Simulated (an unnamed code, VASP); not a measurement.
# Cross-check of Cu36Si (Si/Cu(100)) between VASP and the unnamed code, part 2 of 2

Wanted: the spread between two codes on one cell, functional and k mesh. Of the first pair: The structure shown is the start of the unnamed-code relaxation below; VASP solves that cell, so the two are compared at the walk's first step.

VASP 6.6.1 and the unnamed code.

So far. Step 4 (Differences): The forces differ by 10 meV/Å r.m.s., which is 5.2 % of the r.m.s. force of 0.196 eV/Å (both taken over all components). Where the cell holds vacuum, a pressure given here is an average over it and none of the material. Step 5 (unnamed code: relaxation, PBE): This is the run of step 2 again, met here at its other cell.

## 6. VASP: single point, PBE, relaxed atoms in a fixed cell, pair 2

Level of this step: PBE; plane waves and PAW (Cu, Si) (VASP).

The same cell, functional, mesh and smearing now go to VASP, with its own data sets.

The input, INCAR:

```
SYSTEM = Cu36Si
PREC = Accurate
ENCUT = 520
EDIFF = 1E-06
NELM = 120
ISMEAR = -1
SIGMA = 0.1
LREAL = Auto
ALGO = Normal
GGA = PE
NBANDS = 232
LASPH = .TRUE.
LORBIT = 11
LWAVE = .FALSE.
LCHARG = .FALSE.
ISIF = 2
LDIPOL = .TRUE.
IDIPOL = 3
DIPOL = 0.5 0.5 0.47
LVHAR = .TRUE.
GGA_COMPAT = .FALSE.
NELMDL = -8
KPAR = 4
```

The input, POSCAR:

```
Cu36Si
1.0
    7.6579664403      0.0000000000      0.0000000000
    0.0000000000      7.6579664403      0.0000000000
    0.0000000000      0.0000000000     25.1518907564
Cu Si
36 1
Direct
    0.1666666667      0.1666666667      0.3578259816
    0.0000000000      0.0000000000      0.4295899702
    0.1666666667      0.1666666667      0.5023828627
    0.9939659072      0.9939659072      0.5752698917
    0.1666666667      0.5000000000      0.3578259816
    0.0000000000      0.3333333333      0.4295899702
    0.1666666667      0.4985471210      0.5027653112
    0.9939659072      0.3393674262      0.5752698917
    0.1666666667      0.8333333333      0.3578259816
    0.0000000000      0.6666666667      0.4295899702
    0.1666666667      0.8347862124      0.5027653112
    0.9995989276      0.6666666667      0.5728501725
    0.5000000000      0.1666666667      0.3578259816
    0.3333333333      0.0000000000      0.4295899702
    0.4985471210      0.1666666667      0.5027653112
    0.3393674262      0.9939659072      0.5752698917
    0.5000000000      0.5000000000      0.3578259816
    0.3333333333      0.3333333333      0.4295899702
    0.5001761897      0.5001761897      0.5022191494
    0.3393674262      0.3393674262      0.5752698917
    0.5000000000      0.8333333333      0.3578259816
    0.3333333333      0.6666666667      0.4295899702
    0.5001761897      0.8331571437      0.5022191494
    0.3337344058      0.6666666667      0.5728501725
    0.8333333333      0.1666666667      0.3578259816
    0.6666666667      0.0000000000      0.4295899702
    0.8347862124      0.1666666667      0.5027653112
    0.6666666667      0.9995989276      0.5728501725
    0.8333333333      0.5000000000      0.3578259816
    0.6666666667      0.3333333333      0.4295899702
    0.8331571437      0.5001761897      0.5022191494
    0.6666666667      0.3337344058      0.5728501725
    0.8333333333      0.8333333333      0.3578259816
    0.6666666667      0.6666666667      0.4295899702
    0.8331571437      0.8331571437      0.5022191494
    0.6666666667      0.6666666667      0.5727019280
    0.1666666667      0.1666666667      0.6290297820
```

The input, KPOINTS:

```
Automatic mesh
0
Gamma
4 4 1
0 0 0
```

The projector-augmented-wave data sets are Cu and Si (PBE family, release 64).

The run is started by

```sh
$ mpirun -np 4 vasp_std
```

What it wrote:

```text
[... set-up lines as in an earlier step ...]
 entering main loop
       N       E                     dE             d eps       ncg     rms          rms(c)
DAV:   1     0.369668980123E+04    0.36967E+04   -0.16619E+05  2784   0.198E+03
DAV:   2     0.316596850675E+03   -0.33801E+04   -0.32825E+04  2784   0.448E+02
DAV:   3    -0.128012365400E+03   -0.44461E+03   -0.41675E+03  2912   0.216E+02
DAV:   4    -0.157934838015E+03   -0.29922E+02   -0.28518E+02  3192   0.710E+01
[...]
DAV:  33    -0.129117856878E+03   -0.56864E-05   -0.39273E-07  1728   0.466E-03    0.603E-04
DAV:  34    -0.129117859612E+03   -0.27338E-05   -0.26023E-07  1744   0.332E-03    0.430E-04
DAV:  35    -0.129117860591E+03   -0.97842E-06   -0.93045E-08  1768   0.199E-03
   1 F= -.12911786E+03 E0= -.12888274E+03  d E =-.470251E+00
```

Parts of OUTCAR (step 6):

```text
  Total       -5.8386093     -5.8386093     -0.9916729      0.0000000      0.0000000      0.0000000
  in kB       -6.3419446     -6.3419446     -1.0771631      0.0000000      0.0000000      0.0000000
  external PRESSURE =      -4.5870174 kB  Pullay stress =       0.0000000 kB

 POSITION                                       TOTAL-FORCE (eV/Angst)
 -----------------------------------------------------------------------------------
      1.27633      1.27633      9.00000        -0.000000     -0.000000      0.109629
      0.00000      0.00000     10.80500        -0.001539     -0.001539     -0.113181
      1.27633      1.27633     12.63588        -0.000000     -0.000000      0.015160
      7.61176      7.61176     14.46913        -0.005195     -0.005195      0.018124
      1.27633      3.82898      9.00000        -0.000000     -0.019798      0.099447
      0.00000      2.55266     10.80500        -0.001539      0.001539     -0.113181
      1.27633      3.81786     12.64550        -0.000000     -0.000189     -0.006175
      7.61176      2.59886     14.46913        -0.005195      0.005195      0.018124
      1.27633      6.38164      9.00000        -0.000000      0.019798      0.099447
      0.00000      5.10531     10.80500         0.040860     -0.000000     -0.088161
      1.27633      6.39276     12.64550        -0.000000      0.000189     -0.006175
      7.65490      5.10531     14.40826        -0.001682     -0.000000      0.021337
      3.82898      1.27633      9.00000        -0.019798     -0.000000      0.099447
      2.55266      0.00000     10.80500         0.001539     -0.001539     -0.113181
[...]
-----------------------------------------------------------------------------------
    total drift:                                0.000001      0.000001      0.001942

  FREE ENERGIE OF THE ION-ELECTRON SYSTEM (eV)
  ---------------------------------------------------
  free  energy   TOTEN  =      -129.1178605906 eV

  energy  without entropy=     -128.6476095354  energy(sigma->0) =     -128.88273506

[... 2 parts as in an earlier step ...]

[... 1 further part left out ...]
[key lines of the parts left out:]
E-fermi :  -0.9140
```

## 7. Side by side

What differs besides the data sets and the points named for the pairs above, as far as they apply: the data sets hold 688 valence electrons in the unnamed code (on its default PAW (the set named soft_2) files) and 400 in VASP. Total energies have different zeros and are not compared.

Compared:

```
                                   quantity  unnamed  VASP  difference
 work function, lower of the two faces (eV)    4.52  4.50       +0.03
work function, higher of the two faces (eV)    4.74  4.72       +0.01
```

Forces on 8 of the 37 atoms, those with the largest forces and the largest differences (eV/Å; atoms numbered as in POSCAR):

```
atom         unnamed x, y, z            VASP x, y, z
 Cu1     0.000, 0.000, 0.136     0.000, 0.000, 0.110
 Cu2  -0.002, -0.002, -0.115  -0.002, -0.002, -0.113
 Cu5    0.000, -0.019, 0.125    0.000, -0.020, 0.099
 Cu9     0.000, 0.019, 0.125     0.000, 0.020, 0.099
Cu13    -0.019, 0.000, 0.125    -0.020, 0.000, 0.099
Cu25     0.019, 0.000, 0.125     0.020, 0.000, 0.099
Cu34    0.000, 0.000, -0.235    0.000, 0.000, -0.234
Si37    0.000, 0.000, -0.003     0.000, 0.000, 0.037
```

The forces differ by 10 meV/Å r.m.s., which is 22.6 % of the r.m.s. force of 0.046 eV/Å (both taken over all components). Where the cell holds vacuum, a pressure given here is an average over it and none of the material.

## 8. What came out

| Property | Result |
| --- | --- |
| r.m.s. force difference (single point, PBE, start cell, pair 1) | 10 meV/Å |
| r.m.s. force difference (single point, PBE, relaxed atoms in a fixed cell, pair 2) | 10 meV/Å |

The r.m.s. force difference is 10 meV/Å (single point, PBE, relaxed atoms in a fixed cell, pair 2), within the 12 meV/Å picked in this series as the mark of a large difference. The data sets hold unlike numbers of valence electrons (688 in the unnamed code and 400 in VASP), so part of the differences may come from the potentials. How closely two codes agree says nothing of how well the functional describes the real material.

[Lines on the potential files, build, host, timing and source positions are cut from VASP's logs without a mark.]

[Logs are printed without paths, hosts, clocks, repeated set-up lines and the standing remarks that a program may print on its own settings, such as how far it seeks lower states.]

[Hosts, paths, dates, database ids (printed as entryN), source tags and the programs' standing remarks are cut or masked in the printed files.]

[VASP runs that did not converge can be left out without a line of their own.]
